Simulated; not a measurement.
**Relaxation: TiCuS$_{2}$**

The command:

```bash
dft run input.yaml --threads 2 --pin off --max-ram 4096MiB --backend cpu --events-out ev --progress --plain --runs-dir out
```

Input:

```yaml
crystal:
  lattice:
    - [0.0, 5.263435, 0.0]
    - [5.263435, 0.0, 0.0]
    - [2.631717, 2.631717, -5.154251]
  atoms:
    - { symbol: Cu, position: [0.0, 0.0, 0.0], spin: 1.0 }
    - { symbol: Cu, position: [0.75, 0.25, 0.5], spin: 1.0 }
    - { symbol: Ti, position: [0.5, 0.5, 0.0], spin: 1.0 }
    - { symbol: Ti, position: [0.25, 0.75, 0.5], spin: 1.0 }
    - { symbol: S, position: [0.375, 0.397, 0.75] }
    - { symbol: S, position: [0.603, 0.125, 0.25] }
    - { symbol: S, position: [0.875, 0.853, 0.75] }
    - { symbol: S, position: [0.147, 0.625, 0.25] }
kpoints:
  mp_grid: { grid: [5, 5, 5], shift: [0, 0, 0] }
magnetization:
  spin_polarized: true
scf:
  occupations: { method: fermi_dirac }
  lower_state_search: "off"
hamiltonian:
  pseudopotentials: { kind: paw }
  xc: pbe
  hubbard:
    sites:
      - { species: Cu, l: d, u_eff: 2.43 }
      - { species: Ti, l: d, u_eff: 2.71 }
    projectors: all-electron-ortho-atomic
basis:
  ecutwfc: 420
  fft_grid_basis: typed
relax:
  max_steps: 80
  cell: { p_target: 0.0 }
output:
  forces: true
  stress: true
  eigenvalues: true
  bader: true
  populations: true
  elf: true
  write_potential: true
  volumetric_format: npy
  dos:
    e_range: [-12, 8]
    de: 0.05
    projected: { site_lists: { Cu: [Cu], S: [S], Ti: [Ti] } }
checkpoint:
  read: saved_state
```

Origin of the cell: a known structure type with other elements, at an estimated volume, so it need not be a known compound.

The smearing width isn't typed, so it takes its default of 0.1 eV.

The saved state is a converged single point of the same cell, with its larger moments on Ti3 up, Ti4 up.

Steps («new basis» is an SCF on plane waves selected anew at the same cell):

```csv
step,ΔF (meV/atom),max force component (eV/Å),P (GPa),volume (Å³),SCF iterations,step was
1,0.0,2.847,18.45,142.79,13,accepted
2,-224.6,0.764,4.27,157.95,11,accepted
3,-247.7,0.172,0.77,163.13,10,accepted
4,-250.4,0.006,-0.15,164.34,9,accepted
5,-250.6,0.005,-0.11,164.00,9,accepted
6,-250.6,0.003,0.01,163.72,7,accepted
7,-252.0,0.002,0.13,163.72,12,new basis
8,-252.1,0.003,0.02,163.89,8,accepted
9,-252.1,0.000,0.00,163.88,8,accepted
10,-252.1,0.000,0.00,163.88,9,new basis
```

The starting structure.

Space group I-42d (No. 122); the run's cell has a = 5.263 Å, b = 5.263 Å, c = 6.358 Å, α = 65.55°, β = 65.55°, γ = 90.00°. Shortest distances: S–Ti 2.20 Å, Cu–S 2.33 Å, S–S 3.56 Å.

The relaxed structure.

Space group I-42d (No. 122); the run's cell has a = 5.326 Å, b = 5.326 Å, c = 6.897 Å, α = 67.29°, β = 67.29°, γ = 90.00°. Shortest distances: Cu–S 2.35 Å, S–Ti 2.40 Å.

```xyz
8
Lattice="0.0000 5.3257 0.0000 5.3257 0.0000 0.0000 2.6628 2.6628 -5.7782" Properties=species:S:1:pos:R:3 pbc="T T T"
Cu    0.0000    0.0000    0.0000
Cu    2.6628    5.3257   -2.8891
Ti    2.6628    2.6628    0.0000
Ti    5.3257    2.6628   -2.8891
S     3.9452    3.9942   -4.3336
S     1.3314    4.0433   -1.4445
S     6.7061    6.6571   -4.3336
S     3.9942    1.2824   -1.4445
```

| Quantity | Value |
| --- | --- |
| Free energy lowered by | 252.1 meV/atom |
| Volume change | 14.77 % |
| Final pressure | 0.00 GPa |
| Relaxation steps listed | 10 |
| Site moments at the end (small spheres, which read low) | Ti3 +0.9, Ti4 +0.9 μB |
| Total moment | 2.00 μB |

Caveats: the magnetic state was chosen at the start cell and may not be the lowest after relaxing; the relaxation held the start's symmetry, so the end may be a saddle point.

It ran for 2.5 min on 2 threads of Intel(R) Xeon(R) 6975P-C (Granite Rapids) (shared host), peak memory 0.71 GiB, from a saved density.
